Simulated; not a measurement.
# How far is PAW off for YbO?

```
Yb O
1.0
     3.75052    0.00000    0.00000
    -1.87526    3.24804    0.00000
     0.00000    0.00000    5.83962
Yb O
2 2
Direct
  0.33333 0.66667 0.99430
  0.66667 0.33333 0.49430
  0.33333 0.66667 0.38170
  0.66667 0.33333 0.88170
```

Atom numbers follow the list: Yb1, Yb2, O3, O4.

The cell was built from the wurtzite type and relaxed in the same program, and has space group P6_3mc; it needn't be a known or the stable phase.

Where the f shell is localised, expect the real compound to differ from this run without U.

Spin–orbit coupling is left out, though it moves levels of the heavy atoms by tenths of an eV or more.

Methods: DFT, PBE, PAW with the program's default frozen-core files, scalar-relativistic; DFT, PBE, all-electron PAW with datasets made for the crystal, scalar-relativistic; DFT, PBE, all-electron LAPW, scalar-relativistic.

For PAW: a Γ-centred 11×11×6 k mesh, Fermi–Dirac smearing of 0.03 eV, cutoff 420 eV, no spin polarisation. The crystal-made all-electron datasets (AE datasets) take a cutoff of 360 eV at this cell. LAPW targets a basis error of 1 meV/atom. The runs share mesh, smearing and spin set-up. Plane-wave (PAW) pressures include the program's estimate of the Pulay term.

Stress and pressure are positive in compression.

Spin–orbit coupling is left out, which moves gradients at and beside heavy atoms by some per cent and at worst by a factor of two.

Levels count from the top of the valence band.

| quantity | PAW | AE datasets | LAPW |
| --- | --- | --- | --- |
| pressure (GPa) | 0.02 | 0.06 | 0.06 |
| stress xx (GPa) | 0.04 | 0.08 | 0.08 |
| stress zz (GPa) | -0.03 | 0.02 | 0.02 |
| band gap (eV) | 0.169 | 0.172 | 0.172 |
| highest filled level at Γ (eV) | -0.044 | -0.046 | -0.046 |
| lowest empty level at Γ (eV) | 0.169 | 0.172 | 0.172 |
| highest filled level at L (eV) | -0.073 | -0.074 | -0.074 |
| lowest empty level at L (eV) | 1.775 | 1.778 | 1.778 |
| field gradient Vzz at Yb1 (10²¹ V/m²) | 3.95 | 3.95 | – |
| field gradient Vzz at O3 (10²¹ V/m²) | 0.45 | 0.45 | – |

PAW's pressure differs from the LAPW value by -0.04 GPa. Datasets made for the crystal and LAPW share parts of one code, so their agreement isn't an independent check.

Cost: 3 timed runs behind this (inputs of 4 atoms) needed 68 s to 6.4 min of wall time each, on one thread of Arm Neoverse V2. Launch command: `dft run input.yaml --threads 1 --pin off --max-ram 3072MiB --backend cpu --events-out ev --progress --plain --runs-dir out`. The hosts were shared, and the program was a development build.
